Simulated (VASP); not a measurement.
Write the native input for VASP 6.6.1 that does the following.

| Item | Value |
| --- | --- |
| Task | single point |
| Functional | PBE |
| Potentials or basis | VASP PAW PBE potentials, release 64 (C, Si, H) |
| Cutoff | 450 eV |
| k mesh | 8 × 8 × 1 |
| Occupations | gaussian, width 0.05 eV |
| Spin | no spin polarisation |
| Further INCAR settings | ALGO = Fast; EDIFF = 1e-06 |

The structure of Si2HC2 lies in POSCAR:

```
Si2HC2
1.0
    3.0800000000      0.0000000000      0.0000000000
   -1.5400000000      2.6673580000      0.0000000000
    0.0000000000      0.0000000000     23.7900000000
C Si H
4 4 2
Direct
    0.0000000000      1.0000000000      0.3199290000
    0.3333330000      0.6666670000      0.4246750000
    0.6666670000      0.3333330000      0.5314490000
    0.3333330000      0.6666670000      0.6377620000
    0.3333330000      0.6666670000      0.3450340000
    0.6666670000      0.3333330000      0.4515300000
    0.3333330000      0.6666670000      0.5580230000
    0.0000000000      1.0000000000      0.6639060000
    0.0000000000      1.0000000000      0.7362595830
    0.0000000000      1.0000000000      0.2734260000
```

One way to write it, as run:

INCAR

```
SYSTEM = Si2HC2
ALGO     = Fast           ! electronic algorithm
EDIFF    = 1E-6           ! SCF threshold, eV
ENCUT    = 450            ! plane-wave cutoff, eV
GGA      = PE             ! functional
ISIF     = 2              ! what is computed and relaxed
ISMEAR   = 0              ! smearing method
LASPH    = .TRUE.         ! aspherical terms in the spheres
LCHARG   = .FALSE.        ! write CHGCAR
LREAL    = .FALSE.        ! projectors in reciprocal space
LWAVE    = .FALSE.        ! write WAVECAR
NELM     = 100            ! most SCF steps
PREC     = Accurate       ! precision mode
SIGMA    = 0.05           ! smearing width, eV
```

KPOINTS

```
k-points
0
G
  8 8 1
  0 0 0
```

Potentials or basis: VASP PAW PBE potentials, release 64 (C, Si, H).

Launch:

```bash
$ cat potpaw_PBE.64/C/POTCAR potpaw_PBE.64/Si/POTCAR potpaw_PBE.64/H/POTCAR > POTCAR
$ mpirun -np 1 vasp_std > vasp.out
```

Results of the run:

* Largest force: 2.260 eV/Å
* Band gap on the k mesh: 2.54 eV, indirect (least direct gap 3.65 eV)

Wall time 69 s on 1 thread of Intel(R) Xeon(R) Platinum 8488C (Sapphire Rapids), on a shared host, peak memory 0.3 GiB.
